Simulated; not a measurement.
## A series in volume per atom on MnAs

Results calculated with an electronic-structure code, not measured. Periodic Kohn-Sham DFT of a crystal at fixed atoms; pressure and stress are positive in compression; the energy is the free energy less that of spherical unpolarised free atoms; site moments are those in the method's own spheres, positive along +z.

Cell of the first row (space group Fm-3m, No. 225):
```
CELL_PARAMETERS angstrom
0.00000 2.53920 2.53920
2.53920 0.00000 2.53920
2.53920 2.53920 0.00000
ATOMIC_POSITIONS crystal
Mn 0.00000 0.00000 0.00000
As 0.50000 0.50000 0.50000
```

Settings of every row: method frozen-core PAW; functional PBE; relativity scalar; k mesh 12x12x12; filling fermi-dirac; smearing width 0.08 eV; wave cutoff 420 eV; paw set soft_2.

Atom:
```
element  start moment (bohr magneton)
     Mn                             4
     As                             0
```

Limits: the cell comes from a prototype or a list of computed structures and needn't be the stable phase; with one magnetic atom in the cell only parallel moments are possible.

```
row  volume per atom (Å³)  pressure (GPa)  cell moment (bohr magneton)
  1                16.372           4.166                        3.545
  2                16.802           1.979                        3.623
  3                17.233           0.004                        3.687
  4                17.664               ?                            ?
  5                18.095          -3.341                        3.788
```

Question: what pressure should row 4 give?

Worked fit of pressure. Take u = (V_r/V)^(2/3) − 1 with V_r = 17.017 Å³ an atom, which is twice the finite (Eulerian) strain; such expansions in the strain, on which the Birch-Murnaghan equation of state is built, carry the rest volume and the bulk modulus. The shown rows have u = 0.02609, 0.00851, -0.00837, -0.04012. Least squares give pressure = 0.9665 + 116.646 × u + 231.03 × u² GPa; a straight line predicts inner rows, each left out in turn, worse (root mean square 0.16 against 0.0062 GPa). The rows lie off it by -0.001, 0.003, -0.002, 0.000. The pressure vanishes at u = -0.0084, or V = 17.23 Å³ an atom, and there the bulk modulus at fixed shape and fractions is B = −V dP/dV = (2/3)(1 + u) dP/du = 74.5 GPa. The withheld row has u = -0.02457, so the fit gives 0.9665 + 116.646 × (-0.02457) + 231.03 × (-0.02457)² = -1.760 GPa.

The calculation gave -1.763 GPa. The fit lies 0.003 GPa (0.04 % of the column's range) above it; its largest miss of a shown row is 0.003 GPa.

The other values of row 4: cell moment 3.741 bohr magneton.

Run times: 5 timed runs behind this (inputs of 2 atoms) needed 8.7 to 20 s of wall time each (median 9.4 s), on one thread (processor not recorded). Launch command: `dft run input.yaml --threads 1 --pin off --max-ram 3072MiB --backend cpu --events-out ev --progress --plain --runs-dir out`. The program was a development build.
